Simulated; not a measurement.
This Cd5HgO6 structure is the end of a relaxation. The cell was found from a structure generator's guess, not taken from experiment.

Computed with an electronic-structure code, DFT PBE, scalar-relativistic, plane waves, PAW. Cutoff 420 eV, Γ-centred mesh, Gaussian smearing, no spin polarisation.

```cif
data_structure
_symmetry_space_group_name_H-M 'P 1'
_symmetry_Int_Tables_number 1
_cell_length_a 3.4215
_cell_length_b 3.4215
_cell_length_c 17.3728
_cell_angle_alpha 95.952
_cell_angle_beta 95.952
_cell_angle_gamma 59.987
_cell_volume 174.84
loop_
_atom_site_label
_atom_site_type_symbol
_atom_site_fract_x
_atom_site_fract_y
_atom_site_fract_z
_atom_site_occupancy
Cd1 Cd 0.22294 0.22294 0.68513 1
Cd2 Cd 0.77706 0.77706 0.31487 1
Cd3 Cd 0.38890 0.38890 0.15734 1
Cd4 Cd 0.00000 0.00000 0.00000 1
Cd5 Cd 0.61110 0.61110 0.84266 1
Hg1 Hg 0.50000 0.50000 0.50000 1
O1 O 0.53229 0.53229 0.61567 1
O2 O 0.46771 0.46771 0.38433 1
O3 O 0.08329 0.08329 0.23570 1
O4 O 0.69455 0.69455 0.07857 1
O5 O 0.30545 0.30545 0.92143 1
O6 O 0.91671 0.91671 0.76430 1
```

Energies over the elements count from the elements' standard structures at the same level (O₂ as a molecule), with no fitted energy shifts. The references include crystalline Hg.

Question: Find its symmetry and describe it.

Answer: C2/m (No. 12). Conventional cell: a = 5.927 Å, b = 3.421 Å, c = 17.373 Å, β = 96.9°. Around Cd on a site of symmetry m lie 6 O at 2.31–2.40 Å; Cd on a second site of symmetry m has 6 O at 2.39–2.40 Å; around Hg lie 2 O at 2.00 Å; around O on its first site lie 1 Hg at 2.00 Å and 3 Cd at 2.31 Å; 3 more sites not described.

Question: What is its formation energy per atom?

Answer: −0.90 eV/atom. A negative formation energy is needed for stability but isn't enough: competing phases decide.

Question: Is it a metal?

Answer: There is no gap on the 12×12×4 mesh, but valence and conduction bands overlap by only 0.02 eV, so at this level it is a semimetal.

The last run used a 12×12×4 mesh (in the run's order of axes) for its 12-atom cell and Gaussian smearing of 0.10 eV. Spin–orbit coupling, which can matter for Hg, is left out. This cell was reached by moving the atoms of another relaxed cell at random and relaxing again, last within the group found; it had no such test of its own.

Wall times with 12 atoms in the input, where recorded: PBE single point, 2.4 s; PBE cell relaxation, 2.5 min. They ran on 4 threads of Intel Xeon 6975P-C (Granite Rapids). Launch command: `dft run input.yaml --threads 4 --pin off --max-ram 8192MiB --backend cpu --events-out ev --progress --plain --runs-dir out`. This isn't a like-for-like benchmark. The hosts were shared, so the times are rough. The program was a development build.
